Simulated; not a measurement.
## Vibrational response of BRu

Theory: DFT PBE, scalar-relativistic, plane waves, PAW. Cutoff 420 eV, 24×24×20 k-points (Γ-centred), Fermi-Dirac smearing of 0.15 eV. No spin polarisation. Phonons by linear response, acoustic sum rule imposed.

The cell, relaxed at this level:
```xyz
2
Lattice="2.8705 0.0000 0.0000 -1.4352 2.4859 0.0000 0.0000 0.0000 2.8542" Properties=species:S:1:pos:R:3 pbc="T T T"
B     0.0000    0.0000    0.0000
Ru    0.0000    1.6573    1.4271
```

The cell was found from a structure generator's guess, not taken from experiment. In a metal, frequencies depend on the k mesh and the smearing, soft modes most.

(1) Is this structure stable against zone-centre distortions?

(2) List the optical modes at Γ (i marks imaginary ones).

Results:

(1) Yes, at Γ: no optical mode is imaginary. Strains and other wave vectors aren't tested by this run.

(2)
```json
{"frequency (THz)": "15.79", "degeneracy": "1"}
{"frequency (THz)": "15.91", "degeneracy": "2"}
```

The PBE phonon run behind this took 2 min on one thread of Intel Xeon 6975P-C (Granite Rapids), with a peak memory of 1.6 GiB. The host was shared with other jobs. The program was a development build.
